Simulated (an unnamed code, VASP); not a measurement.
## BP in two plane-wave programs

One calculation is typed for both programs; each brings its own data sets. How far apart do they land? The cell is taken from a series of runs on this material, whose earlier steps may have relaxed, scaled, displaced or heated it; both programs get it as it stands.

Program: the unnamed code. Level of theory: plane waves, with VASP 6.6.1 beside it; HSE06. Results are calculated unless marked as measured.

**1. Set-up**

It takes space group I-4m2 (No. 119, tetragonal). Conventional cell: a = 3.260 Å, b = 3.260 Å, c = 4.478 Å, α = 90.00°, β = 90.00°, γ = 90.00°. P has 4 B at 1.98 Å nearest. B has 4 P at 1.98 Å nearest. Farther neighbours are not listed.

**2. VASP: single point, HSE06**

A single point takes one fixed geometry, so differences don't come from the geometry; what else differs is listed under the comparison.

Lines of VASP's logs that name or quote its potential files are left out.

The run reads the wave functions of an earlier VASP run, which isn't shown here.

Input file INCAR:

```
SYSTEM = BP
PREC = Accurate
ENCUT = 420
EDIFF = 1E-06
NELM = 100
ISMEAR = -1
SIGMA = 0.02
LREAL = .FALSE.
ALGO = Normal
LHFCALC = .TRUE.
AEXX = 0.25
GGA = PE
HFSCREEN = 0.208
LASPH = .TRUE.
NBANDS = 14
PRECFOCK = Fast
LORBIT = 11
LWAVE = .FALSE.
LCHARG = .FALSE.
KPAR = 8
ISIF = 2
```

Input file POSCAR:

```
BP
1.0
    3.2600158800      0.0000000000      0.0000000000
    0.0000000000      3.2600158800      0.0000000000
    0.0000000000      0.0000000000      4.4775640734
P B
2 2
Direct
    0.5000000000      0.0000000000      0.7500000000
    0.0000000000      0.5000000000      0.2500000000
    0.0000000000      0.0000000000      0.0000000000
    0.5000000000      0.5000000000      0.5000000000
```

Input file KPOINTS:

```
Automatic mesh
0
Gamma
6 6 4
0 0 0
```

Potentials, in the order of the species: P and B (PBE family, release 64).

Command:

```console
> mpirun -np 8 vasp_std
```

Numbers of over 12 decimals in the logs are rounded to 6 here.

The program printed:

```text
[banner, memory and clock lines left out]
running    8 mpi-ranks, on    1 nodes
 distrk:  each k-point on    1 cores,    8 groups
 distr:  one band on    1 cores,    1 groups

 POSCAR found type information on POSCAR P B
 POSCAR found :  2 types and       4 ions
|                                                                             |
|           W    W    AA    RRRRR   N    N  II  N    N   GGGG   !!!           |
|           W    W   A  A   R    R  NN   N  II  NN   N  G    G  !!!           |
|           W    W  A    A  R    R  N N  N  II  N N  N  G       !!!           |
|           W WW W  AAAAAA  RRRRR   N  N N  II  N  N N  G  GGG   !            |
|           WW  WW  A    A  R   R   N   NN  II  N   NN  G    G                |
|           W    W  A    A  R    R  N    N  II  N    N   GGGG   !!!           |
|                                                                             |
|     For optimal performance we recommend to set                             |
|       NCORE = 2 up to number-of-cores-per-socket                            |
|     NCORE specifies how many cores store one orbital (NPAR=cpu/NCORE).      |
|     This setting can greatly improve the performance of VASP for DFT.       |
|     The default, NCORE=1 might be grossly inefficient on modern             |
|     multi-core architectures or massively parallel machines. Do your        |
|     Unfortunately you need to use the default for GW and RPA                |
|     calculations (for HF NCORE is supported but not extensively tested      |
|     yet).                                                                   |
|                                                                             |

 LDA part: xc-table for (Slater+PW92), standard interpolation
 found WAVECAR, reading the header
 POSCAR, INCAR and KPOINTS ok, starting setup
 FFT: planning ... GRIDC
 FFT: planning ... GRID_SOFT
 FFT: planning ... GRID
 reading WAVECAR
 the WAVECAR file was read successfully
 initial charge from wavefunction
 entering main loop
       N       E                     dE             d eps       ncg     rms          rms(c)
DAV:   1    -0.296224144598E+02   -0.29622E+02   -0.41830E-01   894   0.493E+00    0.219E+00
DAV:   2    -0.296262967166E+02   -0.38823E-02   -0.14288E-02  1032   0.789E-01    0.150E+00
DAV:   3    -0.296256270161E+02    0.66970E-03   -0.38925E-04  1044   0.158E-01    0.863E-01
DAV:   4    -0.296253622660E+02    0.26475E-03   -0.91482E-05  1020   0.771E-02    0.485E-01
DAV:   5    -0.296252719562E+02    0.90310E-04   -0.26339E-05  1032   0.408E-02    0.270E-01
DAV:   6    -0.296252409277E+02    0.31028E-04   -0.91798E-06  1044   0.237E-02    0.149E-01
DAV:   7    -0.296252305044E+02    0.10423E-04   -0.30992E-06   978   0.137E-02    0.821E-02
DAV:   8    -0.296252270517E+02    0.34527E-05   -0.93987E-07   612   0.788E-03    0.460E-02
DAV:   9    -0.296252258954E+02    0.11563E-05   -0.44653E-07   588   0.506E-03    0.250E-02
DAV:  10    -0.296252255444E+02    0.35103E-06   -0.11809E-07   552   0.257E-03
   1 F= -.29625226E+02 E0= -.29625226E+02  d E =-.175335E-11
```

From OUTCAR (step 2):

```text
ion  position               nearest neighbor table
   1  0.500  0.000  0.750-   3 1.98   4 1.98   4 1.98   3 1.98
   2  0.000  0.500  0.250-   3 1.98   4 1.98   3 1.98   4 1.98
   3  0.000  0.000  0.000-   1 1.98   2 1.98   2 1.98   1 1.98
   4  0.500  0.500  0.500-   1 1.98   2 1.98   1 1.98   2 1.98

  LATTYP: Found a simple tetragonal cell.
 ALAT       =     3.2600158800
 C/A-ratio  =     1.3734792216

 Subroutine GETGRP returns: Found  8 space group operations
 (whereof  8 operations were pure point group operations)

The static configuration has the point symmetry D_2d.

 Found     30 irreducible k-points:

   k-points           NKPTS =     30   k-points in BZ     NKDIM =    144   number of bands    NBANDS=     14

   dimension x,y,z NGX =    24 NGY =   24 NGZ =   30
   dimension x,y,z NGXF=    48 NGYF=   48 NGZF=   60

   ENCUT  =  420.0 eV  30.87 Ry    5.56 a.u.   5.45  5.45  7.48*2*pi/ulx,y,z

   NELECT =      16.0000    total number of electrons

 k-points in reciprocal lattice and weights: Automatic mesh
   0.00000000  0.00000000  0.00000000       0.007
   0.16666667  0.00000000  0.00000000       0.028
   0.33333333  0.00000000  0.00000000       0.028
   0.50000000  0.00000000  0.00000000       0.014
   0.16666667  0.16666667  0.00000000       0.028
   0.33333333  0.16666667  0.00000000       0.056
   0.50000000  0.16666667  0.00000000       0.028
   0.33333333  0.33333333  0.00000000       0.028
   0.50000000  0.33333333  0.00000000       0.028
[...]
0.50000000  0.33333333  0.50000000       0.028
   0.50000000  0.50000000  0.50000000       0.007

  exchange ACFDT corr.  =         0.00000000  see jH, gK, PRB 81, 115126

 average (electrostatic) potential at core
       1 -78.0107       2 -78.0107       3 -22.0573       4 -22.0573

 E-fermi :   7.4318

 k-point     1 :       0.0000    0.0000    0.0000
  band No.  band energies     occupation
    ...
      4       2.1330      2.00000
      5       2.1330      2.00000
      6       6.6974      2.00000
      7       6.6974      2.00000
      8       6.9915      2.00000
      9       8.6688      0.00000
     10       8.9429      0.00000
     11      10.9942      0.00000
     12      11.1608      0.00000
     13      11.1608      0.00000
    ...

 k-point     2 :       0.1667    0.0000    0.0000
  band No.  band energies     occupation
    ...
      4       0.7765      2.00000
      5       2.4303      2.00000
      6       4.8915      2.00000
      7       5.6763      2.00000
      8       6.4728      2.00000
      9       9.1039      0.00000
     10      11.2623      0.00000
     11      11.5217      0.00000
     12      11.7871      0.00000
     13      12.1508      0.00000
    ...

 k-point     3 :       0.3333    0.0000    0.0000
  band No.  band energies     occupation
    ...
      4       0.1180      2.00000
      5       2.1381      2.00000
      6       3.2746      2.00000
      7       3.3712      2.00000
      8       5.7047      2.00000
      9      10.0077      0.00000
     10      12.2147      0.00000
     11      12.5941      0.00000
     12      13.6624      0.00000
     13      15.7749      0.00000
    ...

  Total       -2.2513212     -2.2513212      0.0341867      0.0000000      0.0000000      0.0000000
  in kB      -75.7995797    -75.7995797      1.1510306      0.0000000      0.0000000      0.0000000
  external PRESSURE =     -50.1493762 kB  Pullay stress =       0.0000000 kB

  energy-cutoff  :      420.00
  volume of cell :       47.59
      direct lattice vectors                 reciprocal lattice vectors
     3.260015880  0.000000000  0.000000000     0.306746972  0.000000000  0.000000000
     0.000000000  3.260015880  0.000000000     0.000000000  0.306746972  0.000000000
     0.000000000  0.000000000  4.477564073     0.000000000  0.000000000  0.223335721

 POSITION                                       TOTAL-FORCE (eV/Angst)
 -----------------------------------------------------------------------------------
      1.63001      0.00000      3.35817         0.000000      0.000000     -0.000000
      0.00000      1.63001      1.11939         0.000000      0.000000     -0.000000
      0.00000      0.00000      0.00000        -0.000000      0.000000      0.000000
      1.63001      1.63001      2.23878        -0.000000      0.000000      0.000000
 -----------------------------------------------------------------------------------
    total drift:                               -0.000002     -0.000001     -0.000004

  FREE ENERGIE OF THE ION-ELECTRON SYSTEM (eV)
  ---------------------------------------------------
  free  energy   TOTEN  =       -29.6252255444 eV

  energy  without entropy=      -29.6252255444  energy(sigma->0) =      -29.62522554

 total charge
# of ion       s       p       d       tot
------------------------------------------
    1        0.990   1.579   0.000   2.569
    2        0.990   1.579   0.000   2.569
    3        0.664   1.249   0.000   1.913
    4        0.664   1.249   0.000   1.913
--------------------------------------------------
tot          3.308   5.655   0.000   8.963

[... 3 further parts left out ...]
```

The run ends at a pressure of -5.01 GPa.

[end of part 1 of 2]

[Lines on the potential files, build, host, timing and source positions are cut from VASP's logs without a mark.]

[Logs are printed without paths, hosts, clocks, repeated set-up lines and the standing remarks that a program may print on its own settings, such as how far it seeks lower states.]

[Hosts, paths, dates, database ids (printed as entryN), source tags and the programs' standing remarks are cut or masked in the printed files.]

[VASP runs that did not converge can be left out without a line of their own.]
